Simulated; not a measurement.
Theory: DFT PBE, scalar-relativistic, plane waves, PAW. Settings: cutoff 420 eV, Γ-centred meshes spaced at most about 0.3 Å⁻¹, and about 0.25 Å⁻¹ or finer for metals (2π included), Gaussian smearing. Spin is collinear in cells that carry moments; the others ran without spin or lost their moments.

Each guess is relaxed in cell and atoms at zero pressure, on a coarse mesh first where it starts far from rest and then on a converged one. The steps can't lower the symmetry of the start, but it can rise. Energies are static (0 K, no zero-point motion).

Two unrelaxed guesses for Al3NiIr:

A. (collinear spin from parallel moments)

```
CELL_PARAMETERS angstrom
3.16212 0.00000 0.00000
-1.58106 2.73847 0.00000
0.00000 0.00000 5.27481
ATOMIC_POSITIONS crystal
Al 0.50000 0.00000 0.00000
Al 0.00000 0.50000 0.00000
Al 0.50000 0.50000 0.00000
Ni 0.00000 0.00000 0.50000
Ir 0.00000 0.00000 0.00000
```

B. (collinear spin from parallel moments)

```
CELL_PARAMETERS angstrom
4.25739 0.00000 0.00000
0.00000 4.25739 0.00000
0.00000 0.00000 4.25739
ATOMIC_POSITIONS crystal
Al 0.50000 0.00000 0.00000
Al 0.00000 0.50000 0.00000
Al 0.00000 0.00000 0.50000
Ni 0.00000 0.00000 0.00000
Ir 0.50000 0.50000 0.50000
```

Problem. Do they relax into the same structure? If not, which is lower?

Solution. No. B ends lower, by 43 meV/atom. A: P6/mmm at 9.1 Å³/atom → P6/mmm at 21.8 Å³/atom; B: Pm-3m at 15.4 Å³/atom → Pm-3m (antiperovskite type) at 16.2 Å³/atom. Counting all near atoms (those within 1.25 times the shortest distance at each site; a plus sign parts nearer from farther groups), the end of A has Al 6, Ni 2, Ir 8 and the end of B has Al 2, Ni 6, Ir 12+8. End of A. Conventional cell: a = 5.111 Å, c = 4.817 Å. Al is surrounded by 4 Al at 2.56 Å and 2 Ir at 2.56 Å; Ni has 2 Ir at 2.41 Å; Ir has 2 Ni at 2.41 Å and 6 Al at 2.56 Å. End of B. Conventional cell: a = 4.328 Å. Around Al lie 2 Ni at 2.16 Å, 4 Ir at 3.06 Å and 8 Al at 3.06 Å; around Ni lie 6 Al at 2.16 Å; around Ir lie 12 Al at 3.06 Å.

Ends held by symmetry can be saddle points. Even the lowest of the cells shown lies +0.18 eV/atom against the elements. Spin–orbit coupling, which can matter for Ir, is left out. Another magnetic order may lie lower. Some types were kept out of the candidates beforehand, so the set may lack a known form.
